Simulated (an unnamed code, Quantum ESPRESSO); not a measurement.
# honeycomb ZnO, 1 layer in a field-effect set-up, part 3 of 7

Wanted: induced charge and band edges of honeycomb ZnO, 1 layer beside a charged plate.

Quantum ESPRESSO 7.5; plane-wave DFT, PBE, GBRV ultrasoft pseudopotentials; geometry by the unnamed code with PAW datasets.

So far. Step 3 (Self-consistent run: neutral sheet, no gate): The run needed 16 iterations to bring the estimated error under 1e-07 Ry.

## (6) Band structure: neutral sheet, no gate

The density is frozen and the levels are solved along a path.

The input, g0.bands.in:

```
&control
  prefix = 'g0.bands'
  outdir = './out'
  pseudo_dir = './pseudo'
  calculation = 'bands'
  tefield = .true.
  dipfield = .true.
/
&system
  ibrav = 0
  nat = 2
  ntyp = 2
  ecutwfc = 40
  ecutrho = 200
  occupations = 'smearing'
  smearing = 'fd'
  degauss = 0.004
  edir = 3
  emaxpos = 0.251636
  eopreg = 0.01
  eamp = 0.0
  nbnd = 19
/
&electrons
  conv_thr = 1e-07
  mixing_beta = 0.4
  electron_maxstep = 120
  mixing_mode = 'local-TF'
/
ATOMIC_SPECIES
  O   15.9990  o_pbe_v1.2.uspp.F.UPF
  Zn  65.3800  zn_pbe_v1.uspp.F.UPF
CELL_PARAMETERS angstrom
  3.27764991875908 0.00000000000000 -0.00000000000000
  -1.63882495937954 2.83852809435737 -0.00000000000000
  -0.00000000000000 -0.00000000000000 22.00000000000000
ATOMIC_POSITIONS crystal
  O   0.666666666667 0.333333333333 0.500000046269
  Zn  0.333333333333 0.666666666667 0.499999953731
K_POINTS crystal_b
4
  0.0000000000 0.0000000000 0.0000000000 14
  0.5000000000 0.0000000000 0.0000000000 14
  0.3333333333 0.3333333333 0.0000000000 14
  0.0000000000 0.0000000000 0.0000000000 1
```

On the command line:

```
$ cp -r out/g0.save out/g0.bands.save
$ cp out/g0.xml out/g0.bands.xml
$ OMP_NUM_THREADS=1 mpirun -n 4 pw.x -nk 4 -in g0.bands.in > g0.bands.out
```

Log:

```text
[banner, memory and clock lines left out]
Program PWSCF v.7.5 starts

          URL

     Presently no symmetry can be used with electric field

     Atomic positions and unit cell read from directory:
     ./out/g0.bands.save/

     G-vector sticks info

     bravais-lattice index     =            0
     lattice parameter (alat)  =       6.1939  a.u.
     unit-cell volume          =    1381.2588 (a.u.)^3
     number of atoms/cell      =            2
     number of atomic types    =            2
     number of electrons       =        26.00
     number of Kohn-Sham states=           19
     kinetic-energy cutoff     =      40.0000  Ry
     charge density cutoff     =     200.0000  Ry
     Exchange-correlation= SLA  PW   PBE  PBE
                           (   1   4   3   4   0   0   0)

     celldm(1)=   6.193861  celldm(2)=   0.000000  celldm(3)=   0.000000
     celldm(4)=   0.000000  celldm(5)=   0.000000  celldm(6)=   0.000000

     crystal axes: (cart. coord. in units of alat)
               a(1) = (   1.000000   0.000000  -0.000000 )
               a(2) = (  -0.500000   0.866025  -0.000000 )
               a(3) = (  -0.000000  -0.000000   6.712126 )

     reciprocal axes: (cart. coord. in units 2 pi/alat)
               b(1) = (  1.000000  0.577350  0.000000 )
               b(2) = (  0.000000  1.154701  0.000000 )
               b(3) = (  0.000000  0.000000  0.148984 )

     PseudoPot. # 1 for O  read from file:
     ./pseudo/o_pbe_v1.2.uspp.F.UPF
     Pseudo is Ultrasoft + core correction, Zval =  6.0
     Generated by new atomic code, or converted to UPF format
     Using radial grid of  737 points,  5 beta functions with:
                l(1) =   0
                l(2) =   0
                l(3) =   1
                l(4) =   1
                l(5) =   2
     Q(r) pseudized with  8 coefficients,  rinner =    0.900   0.900   0.900
                                                       0.900   0.900

     PseudoPot. # 2 for Zn read from file:
     ./pseudo/zn_pbe_v1.uspp.F.UPF
     Pseudo is Ultrasoft, Zval = 20.0
     Generated by new atomic code, or converted to UPF format
     Using radial grid of  943 points,  6 beta functions with:
                l(1) =   0
                l(2) =   0
                l(3) =   1
                l(4) =   1
                l(5) =   2
                l(6) =   2
     Q(r) pseudized with  8 coefficients,  rinner =    1.100   1.100   1.100
                                                       1.100   1.100

     atomic species   valence    mass     pseudopotential
     O                 6.00    15.99900     O ( 1.00)
     Zn               20.00    65.38000     Zn( 1.00)

     No symmetry found

   Cartesian axes

     site n.     atom                  positions (alat units)
         1        O      tau(   1) = (   0.5000000   0.2886751   3.3560634  )
         2        Zn     tau(   2) = (  -0.0000000   0.5773503   3.3560628  )

     number of k points=    43  Fermi-Dirac smearing, width (Ry)=  0.0040
                       cart. coord. in units 2pi/alat
        k(    1) = (   0.0000000   0.0000000   0.0000000), wk =   0.0465116
        k(    2) = (   0.0357143   0.0206197   0.0000000), wk =   0.0465116
        k(    3) = (   0.0714286   0.0412393   0.0000000), wk =   0.0465116
        k(    4) = (   0.1071429   0.0618590   0.0000000), wk =   0.0465116
        k(    5) = (   0.1428571   0.0824786   0.0000000), wk =   0.0465116
        k(    6) = (   0.1785714   0.1030983   0.0000000), wk =   0.0465116
        k(    7) = (   0.2142857   0.1237179   0.0000000), wk =   0.0465116
        k(    8) = (   0.2500000   0.1443376   0.0000000), wk =   0.0465116
        k(    9) = (   0.2857143   0.1649572   0.0000000), wk =   0.0465116
        k(   10) = (   0.3214286   0.1855769   0.0000000), wk =   0.0465116
        k(   11) = (   0.3571429   0.2061965   0.0000000), wk =   0.0465116
        k(   12) = (   0.3928571   0.2268162   0.0000000), wk =   0.0465116
        k(   13) = (   0.4285714   0.2474358   0.0000000), wk =   0.0465116
        k(   14) = (   0.4642857   0.2680555   0.0000000), wk =   0.0465116
        k(   15) = (   0.5000000   0.2886751   0.0000000), wk =   0.0465116
        k(   16) = (   0.4880952   0.3092948   0.0000000), wk =   0.0465116
        k(   17) = (   0.4761905   0.3299144   0.0000000), wk =   0.0465116
        k(   18) = (   0.4642857   0.3505341   0.0000000), wk =   0.0465116
        k(   19) = (   0.4523810   0.3711537   0.0000000), wk =   0.0465116
        k(   20) = (   0.4404762   0.3917734   0.0000000), wk =   0.0465116
        k(   21) = (   0.4285714   0.4123930   0.0000000), wk =   0.0465116
        k(   22) = (   0.4166667   0.4330127   0.0000000), wk =   0.0465116
        k(   23) = (   0.4047619   0.4536324   0.0000000), wk =   0.0465116
        k(   24) = (   0.3928571   0.4742520   0.0000000), wk =   0.0465116
        k(   25) = (   0.3809524   0.4948717   0.0000000), wk =   0.0465116
        k(   26) = (   0.3690476   0.5154913   0.0000000), wk =   0.0465116
        k(   27) = (   0.3571429   0.5361110   0.0000000), wk =   0.0465116
        k(   28) = (   0.3452381   0.5567306   0.0000000), wk =   0.0465116
        k(   29) = (   0.3333333   0.5773503   0.0000000), wk =   0.0465116
        k(   30) = (   0.3095238   0.5361110   0.0000000), wk =   0.0465116
        k(   31) = (   0.2857143   0.4948717   0.0000000), wk =   0.0465116
        k(   32) = (   0.2619048   0.4536324   0.0000000), wk =   0.0465116
        k(   33) = (   0.2380952   0.4123930   0.0000000), wk =   0.0465116
        k(   34) = (   0.2142857   0.3711537   0.0000000), wk =   0.0465116
        k(   35) = (   0.1904762   0.3299144   0.0000000), wk =   0.0465116
        k(   36) = (   0.1666667   0.2886751   0.0000000), wk =   0.0465116
        k(   37) = (   0.1428571   0.2474358   0.0000000), wk =   0.0465116
        k(   38) = (   0.1190476   0.2061965   0.0000000), wk =   0.0465116
        k(   39) = (   0.0952381   0.1649572   0.0000000), wk =   0.0465116
        k(   40) = (   0.0714286   0.1237179   0.0000000), wk =   0.0465116
        k(   41) = (   0.0476190   0.0824786   0.0000000), wk =   0.0465116
        k(   42) = (   0.0238095   0.0412393   0.0000000), wk =   0.0465116
        k(   43) = (   0.0000000   0.0000000   0.0000000), wk =   0.0465116

     Dense  grid:    65839 G-vectors     FFT dimensions: (  27,  27, 192)

     Smooth grid:    47267 G-vectors     FFT dimensions: (  25,  25, 180)

     The potential is recalculated from file :
     ./out/g0.bands.save/charge-density

     negative rho (up, down):  6.875E-04 0.000E+00

     Adding external electric field

     Computed dipole along edir(3) :
[...]
k = 0.3571 0.2062 0.0000 (  5903 PWs)   bands (ev):

  -127.3642 -81.7023 -81.4794 -81.4783 -20.6317  -9.6637  -9.0722  -8.7819
    -8.3586  -8.2341  -6.6399  -5.0704  -4.7958   1.3480   2.1534   3.5724
     3.9447   4.1753   5.1296

          k = 0.3929 0.2268 0.0000 (  5911 PWs)   bands (ev):

  -127.3642 -81.7023 -81.4796 -81.4783 -20.5910  -9.6059  -8.9828  -8.8131
    -8.3618  -8.2196  -6.9164  -5.2283  -4.6686   1.7424   2.3415   4.0552
     4.3958   4.5389   5.1306

          k = 0.4286 0.2474 0.0000 (  5896 PWs)   bands (ev):

  -127.3642 -81.7022 -81.4797 -81.4784 -20.5602  -9.5501  -8.9110  -8.8357
    -8.3642  -8.2055  -7.1373  -5.3508  -4.5722   2.1051   2.5029   4.4045
     4.7029   4.8668   5.3592

          k = 0.4643 0.2681 0.0000 (  5892 PWs)   bands (ev):

  -127.3642 -81.7022 -81.4797 -81.4784 -20.5410  -9.5083  -8.8642  -8.8493
    -8.3657  -8.1939  -7.2831  -5.4287  -4.5120   2.3881   2.6155   4.2548
     5.2299   5.2802   5.8448

          k = 0.5000 0.2887 0.0000 (  5892 PWs)   bands (ev):

  -127.3642 -81.7022 -81.4798 -81.4784 -20.5345  -9.4927  -8.8539  -8.8479
    -8.3662  -8.1891  -7.3347  -5.4555  -4.4915   2.5031   2.6565   4.1629
     5.4385   5.8072   5.8864

          k = 0.4881 0.3093 0.0000 (  5904 PWs)   bands (ev):

  -127.3642 -81.7022 -81.4798 -81.4784 -20.5338  -9.4904  -8.8535  -8.8440
    -8.3673  -8.1881  -7.3356  -5.4726  -4.4895   2.5195   2.6617   4.1691
     5.4444   5.8153   5.8943

          k = 0.4762 0.3299 0.0000 (  5936 PWs)   bands (ev):

  -127.3642 -81.7022 -81.4798 -81.4784 -20.5319  -9.4837  -8.8523  -8.8323
    -8.3705  -8.1850  -7.3382  -5.5231  -4.4835   2.5679   2.6775   4.1877
     5.4619   5.8396   5.9178

          k = 0.4643 0.3505 0.0000 (  5940 PWs)   bands (ev):

  -127.3642 -81.7022 -81.4797 -81.4784 -20.5288  -9.4726  -8.8505  -8.8132
    -8.3756  -8.1794  -7.3425  -5.6048  -4.4737   2.6452   2.7034   4.2194
     5.4909   5.8800   5.9569

          k = 0.4524 0.3712 0.0000 (  5926 PWs)   bands (ev):

  -127.3642 -81.7022 -81.4797 -81.4785 -20.5245  -9.4576  -8.8481  -8.7875
    -8.3825  -8.1707  -7.3481  -5.7143  -4.4607   2.7391   2.7466   4.2650
     5.5308   5.9361   6.0118

          k = 0.4405 0.3918 0.0000 (  5922 PWs)   bands (ev):

  -127.3642 -81.7022 -81.4797 -81.4785 -20.5194  -9.4389  -8.8453  -8.7562
    -8.3907  -8.1579  -7.3547  -5.8473  -4.4447   2.7838   2.8659   4.3258
     5.5807   6.0077   6.0825

          k = 0.4286 0.4124 0.0000 (  5930 PWs)   bands (ev):

  -127.3641 -81.7022 -81.4797 -81.4786 -20.5135  -9.4174  -8.8421  -8.7210
    -8.3998  -8.1396  -7.3618  -5.9992  -4.4266   2.8365   2.9961   4.4033
     5.6394   6.0939   6.1689

          k = 0.4167 0.4330 0.0000 (  5906 PWs)   bands (ev):

  -127.3641 -81.7022 -81.4796 -81.4787 -20.5071  -9.3935  -8.8389  -8.6840
    -8.4094  -8.1139  -7.3688  -6.1653  -4.4070   2.8959   3.1301   4.4990
     5.7052   6.1938   6.2710

          k = 0.4048 0.4536 0.0000 (  5890 PWs)   bands (ev):

  -127.3641 -81.7022 -81.4796 -81.4787 -20.5006  -9.3682  -8.8358  -8.6479
    -8.4190  -8.0788  -7.3750  -6.3407  -4.3868   2.9600   3.2609   4.6138
     5.7754   6.3047   6.3888

          k = 0.3929 0.4743 0.0000 (  5886 PWs)   bands (ev):

  -127.3641 -81.7022 -81.4796 -81.4788 -20.4941  -9.3426  -8.8330  -8.6153
    -8.4280  -8.0324  -7.3792  -6.5207  -4.3670   3.0263   3.3828   4.7471
     5.8461   6.4204   6.5219

          k = 0.3810 0.4949 0.0000 (  5884 PWs)   bands (ev):

  -127.3641 -81.7022 -81.4795 -81.4789 -20.4880  -9.3179  -8.8307  -8.5883
    -8.4360  -7.9741  -7.3801  -6.7005  -4.3484   3.0916   3.4912   4.8959
     5.9120   6.5208   6.6698

          k = 0.3690 0.5155 0.0000 (  5898 PWs)   bands (ev):

  -127.3641 -81.7022 -81.4795 -81.4790 -20.4827  -9.2957  -8.8290  -8.5678
    -8.4426  -7.9057  -7.3760  -6.8746  -4.3322   3.1517   3.5830   5.0532
     5.9667   6.5497   6.8317

          k = 0.3571 0.5361 0.0000 (  5894 PWs)   bands (ev):

  -127.3641 -81.7022 -81.4794 -81.4790 -20.4785  -9.2777  -8.8279  -8.5539
    -8.4475  -7.8329  -7.3645  -7.0354  -4.3193   3.2016   3.6553   5.2056
     6.0041   6.4730   7.0076

          k = 0.3452 0.5567 0.0000 (  5884 PWs)   bands (ev):

  -127.3641 -81.7022 -81.4794 -81.4791 -20.4758  -9.2656  -8.8274  -8.5460
    -8.4505  -7.7691  -7.3437  -7.1680  -4.3109   3.2356   3.7038   5.3262
     6.0224   6.3630   7.1286

          k = 0.3333 0.5774 0.0000 (  5904 PWs)   bands (ev):

  -127.3641 -81.7022 -81.4794 -81.4791 -20.4748  -9.2612  -8.8273  -8.5433
    -8.4515  -7.7407  -7.3268  -7.2300  -4.3078   3.2480   3.7220   5.3737
     6.0267   6.3121   7.1553

          k = 0.3095 0.5361 0.0000 (  5886 PWs)   bands (ev):

  -127.3641 -81.7022 -81.4794 -81.4790 -20.4793  -9.2806  -8.8271  -8.5552
    -8.4478  -7.8488  -7.3055  -7.0709  -4.3217   3.1932   3.6273   5.2512
     6.0151   6.4197   6.6634

          k = 0.2857 0.4949 0.0000 (  5892 PWs)   bands (ev):

  -127.3641 -81.7022 -81.4795 -81.4789 -20.4941  -9.3383  -8.8245  -8.6006
    -8.4381  -8.0173  -7.1965  -6.7816  -4.3673   3.0346   3.3138   5.1388
     5.7933   5.8275   6.4087

          k = 0.2619 0.4536 0.0000 (  5878 PWs)   bands (ev):

  -127.3641 -81.7022 -81.4795 -81.4788 -20.5203  -9.4246  -8.8164  -8.6935
    -8.4245  -8.1318  -7.0290  -6.4406  -4.4486   2.8060   2.8368   4.9784
     5.2329   5.2847   5.8299

          k = 0.2381 0.4124 0.0000 (  5878 PWs)   bands (ev):

  -127.3642 -81.7022 -81.4794 -81.4787 -20.5582  -9.5223  -8.8239  -8.8002
    -8.4089  -8.1913  -6.8080  -6.0732  -4.5661   2.2921   2.5466   4.3704
     4.6879   4.9550   5.5602

          k = 0.2143 0.3712 0.0000 (  5898 PWs)   bands (ev):

  -127.3642 -81.7023 -81.4793 -81.4785 -20.6067  -9.6149  -8.9684  -8.7740
    -8.3932  -8.2229  -6.5386  -5.6947  -4.7173   1.7349   2.2820   3.7743
     4.1315   4.4248   5.3247

          k = 0.1905 0.3299 0.0000 (  5898 PWs)   bands (ev):

  -127.3642 -81.7023 -81.4792 -81.4784 -20.6639  -9.6911  -9.1125  -8.7371
    -8.3783  -8.2438  -6.2273  -5.3179  -4.8960   1.1892   2.0246   3.2355
     3.6323   3.8965   4.8876

          k = 0.1667 0.2887 0.0000 (  5906 PWs)   bands (ev):

  -127.3642 -81.7023 -81.4790 -81.4783 -20.7268  -9.7458  -9.2493  -8.6894
    -8.3650  -8.2611  -5.8818  -5.0939  -4.9552   0.6655   1.7800   2.7576
     3.1946   3.4153   4.4975

          k = 0.1429 0.2474 0.0000 (  5888 PWs)   bands (ev):

  -127.3642 -81.7023 -81.4788 -81.4782 -20.7919  -9.7785  -9.3751  -8.6321
    -8.3537  -8.2772  -5.5099  -5.3010  -4.6181   0.1679   1.5517   2.3417
     2.8193   2.9902   4.1608

          k = 0.1190 0.2062 0.0000 (  5870 PWs)   bands (ev):

  -127.3642 -81.7023 -81.4785 -81.4781 -20.8554  -9.7923  -9.4869  -8.5675
    -8.3444  -8.2925  -5.5066  -5.1205  -4.3172  -0.3020   1.3444   1.9884
     2.5055   2.6251   3.8783

          k = 0.0952 0.1650 0.0000 (  5873 PWs)   bands (ev):

  -127.3642 -81.7024 -81.4783 -81.4780 -20.9134  -9.7920  -9.5822  -8.4995
    -8.3372  -8.3066  -5.6997  -4.7243  -4.0615  -0.7427   1.1638   1.6981
     2.2513   2.3223   3.6492

          k = 0.0714 0.1237 0.0000 (  5885 PWs)   bands (ev):

  -127.3643 -81.7024 -81.4781 -81.4779 -20.9624  -9.7834  -9.6587  -8.4338
    -8.3319  -8.3188  -5.8686  -4.3359  -3.8574  -1.1500   1.0159   1.4715
     2.0553   2.0842   3.4262

          k = 0.0476 0.0825 0.0000 (  5931 PWs)   bands (ev):

  -127.3643 -81.7024 -81.4780 -81.4779 -20.9997  -9.7723  -9.7146  -8.3776
    -8.3283  -8.3283  -6.0015  -3.9795  -3.7095  -1.5105   0.9062   1.3090
     1.9125   1.9160   3.2559

          k = 0.0238 0.0412 0.0000 (  5921 PWs)   bands (ev):

  -127.3643 -81.7024 -81.4779 -81.4778 -21.0229  -9.7635  -9.7488  -8.3392
    -8.3343  -8.3261  -6.0872  -3.7023  -3.6200  -1.7857   0.8388   1.2113
     1.8087   1.8327   3.1531

          k = 0.0000 0.0000 0.0000 (  5951 PWs)   bands (ev):

  -127.3643 -81.7024 -81.4778 -81.4778 -21.0308  -9.7602  -9.7602  -8.3364
    -8.3255  -8.3255  -6.1169  -3.5901  -3.5901  -1.8965   0.8160   1.1787
     1.7740   1.8050   3.1187

     XML data file, pseudopotentials, collected wavefunctions

[key lines of the parts left out:]
Dipole field         -0.0000 Ry au,
```

This step gave:

```
valence top, on the run's zero : -3.590 eV
gap by band count              : 1.694 eV
```

Band numbers count within the set of bands kept for display. The electronic bands at the labelled points (eV, zero at the highest filled level of the SCF mesh; v1 is the highest filled band, c1 the lowest empty one):

```tsv
point	v4	v3	v2	v1	c1	c2	c3	c4
Γ	-4.73	-2.53	0.00	0.00	1.69	4.41	4.77	5.37
halfway	-4.68	-2.03	-1.70	-0.89	3.74	5.15	5.95	6.43
M	-4.60	-3.74	-1.86	-0.90	6.09	6.25	7.75	9.03
halfway	-4.52	-3.78	-2.57	-0.82	6.49	6.72	8.09	9.30
K	-4.15	-3.74	-3.64	-0.72	6.84	7.31	8.97	9.62
halfway	-4.67	-2.29	-1.50	-1.36	4.26	5.37	6.35	6.79
Γ	-4.73	-2.53	0.00	0.00	1.69	4.41	4.77	5.37
```

Along this path the valence top lies at Γ and the conduction bottom at Γ.

[end of part 3 of 7]

[Logs are printed without paths, hosts, clocks, repeated set-up lines and the standing remarks that a program may print on its own settings, such as how far it seeks lower states.]

[Hosts, paths, dates, database ids (printed as entryN), source tags and the programs' standing remarks are cut or masked in the printed files.]

[Maps of the electrostatic potential energy from the unnamed code leave out the sawtooth potential of an applied field or a dipole correction, so their vacuum need not be flat; planar profiles and work functions include it.]
